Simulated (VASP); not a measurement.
# Settings for P: vacuum levels of a slab or layer

P, sheet, 4 atoms in the cell. PBEsol; PAW potentials P (PBE set). VASP 6.6.1.

Wanted: face levels within 0.03 eV; gap on the mesh within 0.02 eV; energy within 2 meV/atom.

Dipole correction: yes; Starting cell: layer relaxed first with the same functional.

Face levels: vacuum level at each face, counted from the middle of the gap.

POSCAR of the starting run:
```
P
1.0
    4.4400646609      0.0000000000      0.0000000000
    0.0000000000      3.2855395855      0.0000000000
    0.0000000000      0.0000000000     17.1114175629
P
4
Direct
    0.0000000000      0.0000000000      0.4383038385
    0.1657840801      0.0000000000      0.5616961615
    0.6657840801      0.5000000000      0.4383038385
    0.5000000000      0.5000000000      0.5616961615
```

The series start from vacuum (Å): 15; correction: LDIPOL, IDIPOL 3, DIPOL, AMIN 0.01; k spacing (1/Å): 0.25; Cutoff ENCUT (eV): 330; SCF threshold EDIFF (eV): 1e-7; PREC: Accurate; ALGO: Normal. Each series keeps the choices made before it, and each single choice may use up half of a tolerance.

## Vacuum (Å)

| Vacuum (Å) | Face levels, largest deviation (eV) | Gap on the mesh (eV) | Energy less reference (meV/atom) | SCF iterations | Time (s) |
|---|---|---|---|---|---|
| 9 | 0.000 | 0.738 | 0.0 | 17 | 15 |
| 12 | 0.000 | 0.731 | 0.1 | 22 | 24 |
| 15 | 0.000 | 0.730 | 0.1 | 24 | 25 |
| 25 (reference) | 0.000 | 0.730 | 0.0 | 28 | 49 |

## k spacing (1/Å)

| k spacing (1/Å) | Face levels, largest deviation (eV) | Gap on the mesh (eV) | Energy less reference (meV/atom) | SCF iterations | Time (s) |
|---|---|---|---|---|---|
| 0.55 | 0.018 | 0.731 | 35.6 | 17 | 7.4 |
| 0.35 | 0.006 | 0.737 | 3.6 | 17 | 8.8 |
| 0.25 | 0.002 | 0.738 | 1.1 | 17 | 15 |
| 0.13 (reference) | 0.000 | 0.735 | 0.0 | 17 | 18 |

## Cutoff ENCUT (eV)

| Cutoff ENCUT (eV) | Face levels, largest deviation (eV) | Gap on the mesh (eV) | Energy less reference (meV/atom) | SCF iterations | Time (s) |
|---|---|---|---|---|---|
| 260 | 0.003 | 0.736 | 11.5 | 17 | 11 |
| 290 | 0.001 | 0.736 | 5.6 | 16 | 16 |
| 330 | 0.000 | 0.735 | 1.7 | 17 | 18 |
| 460 (reference) | 0.000 | 0.735 | 0.0 | 17 | 29 |

## SCF threshold EDIFF (eV)

| SCF threshold EDIFF (eV) | Face levels, largest deviation (eV) | Gap on the mesh (eV) | Energy less reference (meV/atom) | SCF iterations | Time (s) |
|---|---|---|---|---|---|
| 1e-5 | 0.000 | 0.735 | 0.0 | 15 | 25 |
| 1e-6 | 0.000 | 0.735 | 0.0 | 16 | 29 |
| 1e-7 | 0.000 | 0.735 | 0.0 | 17 | 29 |
| 1e-8 (reference) | 0.000 | 0.735 | 0.0 | 20 | 37 |

## PREC

| PREC | Face levels, largest deviation (eV) | Gap on the mesh (eV) | Energy less reference (meV/atom) | SCF iterations | Time (s) |
|---|---|---|---|---|---|
| Accurate | 0.000 | 0.735 | 0.0 | 15 | 25 |
| Normal | 0.000 | 0.735 | 0.0 | 15 | 14 |

## ALGO

| ALGO | Face levels, largest deviation (eV) | Gap on the mesh (eV) | Energy less reference (meV/atom) | SCF iterations | Time (s) |
|---|---|---|---|---|---|
| Normal | 0.000 | 0.735 | 0.0 | 15 | 14 |
| Fast | 0.001 | 0.735 | 0.0 | 15 | 14 |
| All | 0.000 | 0.735 | 0.0 | 14 | 13 |

## Question

The rows run from the loosest to the tightest (no order: PREC, ALGO). For each series: choose the loosest value from which every tighter one stays within half of the tolerance; where there is no order, keep the first row unless others stay within half of the tolerance and take at least 30 % less time, and then take the fastest.

## Answer

- vacuum (Å): 9
- k spacing (1/Å): 0.13, the tightest run, since the next looser one is off by more than half of the tolerance (convergence isn't shown beyond it)
- Cutoff ENCUT (eV): 460, the tightest run, since the next looser one is off by more than half of the tolerance (convergence isn't shown beyond it)
- SCF threshold EDIFF (eV): 1e-5
- PREC: Normal
- ALGO: Normal

## All choices together

| Input | Face levels, largest deviation (eV) | Gap on the mesh (eV) | Energy less reference (meV/atom) | Time (s) |
|---|---|---|---|---|
| program defaults, no dipole correction of the potential, 7 A of vacuum, k spacing 0.5 1/A (naive) | 0.006 | 0.768 | 49.9 | 2.2 |
| chosen settings | 0.000 | 0.735 | 0.1 | 14 |
| reference settings throughout | 0.000 | 0.728 | 0.0 | 126 |

The chosen settings stay within the tolerance of the reference run, but the reference itself isn't shown to be converged in: k spacing (1/Å), Cutoff ENCUT (eV).

Values of the reference run: Face levels: 4.578, 4.578 eV.

## The input

INCAR:
```
SYSTEM = P
PREC = Normal ; ENCUT = 460
EDIFF = 1E-5 ; ISMEAR = 0
SIGMA = 0.05 ; LREAL = .FALSE.
LASPH = .TRUE. ; ALGO = Normal
NELM = 120 ; LWAVE = .FALSE.
LCHARG = .FALSE. ; GGA = PS
KPAR = 4 ; LVHAR = .TRUE.
LVACPOTAV = .TRUE. ; LDIPOL = .TRUE.
IDIPOL = 3 ; DIPOL = 0.5 0.5 0.5
AMIN = 0.01
```

KPOINTS:
```
Automatic mesh
0
Gamma
  11 15 1
  0 0 0
```

POSCAR:
```
P
1.0
    4.4400646609      0.0000000000      0.0000000000
    0.0000000000      3.2855395855      0.0000000000
    0.0000000000      0.0000000000     11.1114175629
P
4
Direct
    0.0000000000      0.0000000000      0.4049888301
    0.1657840801      0.0000000000      0.5950111699
    0.6657840801      0.5000000000      0.4049888301
    0.5000000000      0.5000000000      0.5950111699
```

Commands:
```
cat potpaw_PBE.64/P/POTCAR > POTCAR
mpirun -np 4 vasp_std > vasp.out
```

Limits: Band edges are those on the mesh, and even and odd meshes hold different points.

The chosen input took VASP 6.6.1 14 s on 4 cores (Intel Xeon Platinum 8259CL @ 2.50GHz (Skylake/Cascade Lake)), a shared host.

## An input that fails: vacuum of 2 to 3 Å, thinner than a layer of the crystal

What the run shows: the program warns: no field-free region found.

Vacuum (Å): 15 becomes 2.5.

Changes against the starting input:
```
(POSCAR)
-    0.0000000000      0.0000000000     17.1114175629
+    0.0000000000      0.0000000000      4.6114175629
-    0.0000000000      0.0000000000      0.4383038385
-    0.1657840801      0.0000000000      0.5616961615
-    0.6657840801      0.5000000000      0.4383038385
-    0.5000000000      0.5000000000      0.5616961615
+    0.0000000000      0.0000000000      0.2710663224
+    0.1657840801      0.0000000000      0.7289336776
+    0.6657840801      0.5000000000      0.2710663224
+    0.5000000000      0.5000000000      0.7289336776
```
